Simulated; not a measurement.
**GaCl3 and its competing phases**

Method: DFT PBE, scalar-relativistic, plane waves, PAW. All cells share a 420 eV cutoff and Γ-centred k meshes spaced about 0.3 Å⁻¹ or finer (0.25 for metals, 2π included). No spin polarisation.

Formation energies are uncorrected and refer to the elements' standard structures at the same level (Cl₂ as a molecule).

Temperature and zero-point effects are left out. No dispersion correction is applied, so the spacing and binding between layers, chains or molecules are poorly described (P-1, C2/m), and this can change margins and order among such cells.

The competitors are the elements and 3 reference phases of this chemical system (from databases or known types: Ga3Cl7, GaCl2, GaCl3), relaxed at the same level; other known phases may be missing.

The candidate was reached from: a relaxed cell, shaken at random and relaxed again.

```
CELL_PARAMETERS angstrom
6.89753 0.00000 0.00000
-3.14955 6.61255 0.00000
-0.28276 -0.55491 7.30085
ATOMIC_POSITIONS crystal
Ga 0.49633 0.87262 0.30740
Ga 0.50367 0.12738 0.69260
Cl 0.76242 0.00262 0.14024
Cl 0.36940 0.11145 0.39017
Cl 0.23580 0.58232 0.23989
Cl 0.76420 0.41768 0.76011
Cl 0.63060 0.88855 0.60983
Cl 0.23758 0.99738 0.85976
```

Question: Is it stable, and against what?

Answer: Too close to call. Its formation energy is -1.153 eV/atom. The lowest competing phase at this composition is this:

```json
{"phase": "GaCl3", "space group": "C2/m (No. 12)", "source": "COD", "share of atoms": "1.0000", "ΔE_f (eV/atom)": "-1.155"}
```

The candidate lies level with this phase within the noise. The candidate matches no cell in the subsets of the Crystallography Open Database and the Materials Project at hand.
